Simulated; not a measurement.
Suppose MgCdS takes space group P4/mmm (No. 123), with Mg on 1d; Cd on 1b; S on 1c.

Level of theory: DFT PBE, scalar-relativistic, plane waves, PAW. Cutoff 420 eV, Γ-centred mesh, Gaussian smearing, no spin polarisation.

The zero of energy is the elements' standard structures at the same level; no fitted shifts are applied.

Q: Give the relaxed lattice parameters and positions.

A:

Space group P4/mmm (No. 123). a = 4.547 Å, b = 4.547 Å, c = 4.549 Å, α = 90.00°, β = 90.00°, γ = 90.00°
| atom | site | symmetry | x | y | z |
| --- | --- | --- | --- | --- | --- |
| Mg | 1d | 4/mmm | 0.5000 | 0.5000 | 0.5000 |
| Cd | 1b | 4/mmm | 0.0000 | 0.0000 | 0.5000 |
| S | 1c | 4/mmm | 0.5000 | 0.5000 | 0.0000 |

Mg is surrounded by 2 S at 2.27 Å and 4 Cd at 3.21 Å; around Cd lie 4 Mg at 3.21 Å; S has 2 Mg at 2.27 Å. Another local minimum with the same sites may exist.

Q: And its energy and gap?

A: The energy over the elements is −0.167 eV/atom. The gap on the 8×8×8 mesh of the 3-atom cell is 0.06 eV.

The last run used Gaussian smearing of 0.01 eV. The reference form of S is held partly by dispersion forces, which this level lacks. Small gaps are read on the mesh alone, and bands can cross between its points. A structure relaxed within its symmetry needn't be a true minimum. Another cell of MgCdS relaxed alike, in P4/nmm, lies 0.51 eV/atom lower, so this cell isn't the stable form at this level.

Wall times, where recorded: PBE single point (3 atoms), 3.8 s; PBE cell relaxation (3 runs, 3 to 6 atoms), 54 s to 3.4 min each. They ran on one thread of Intel Xeon Platinum 8259CL (Skylake/Cascade Lake). The times give a sense of scale, and aren't a controlled comparison. The hosts were shared with other jobs. The program was a development build.
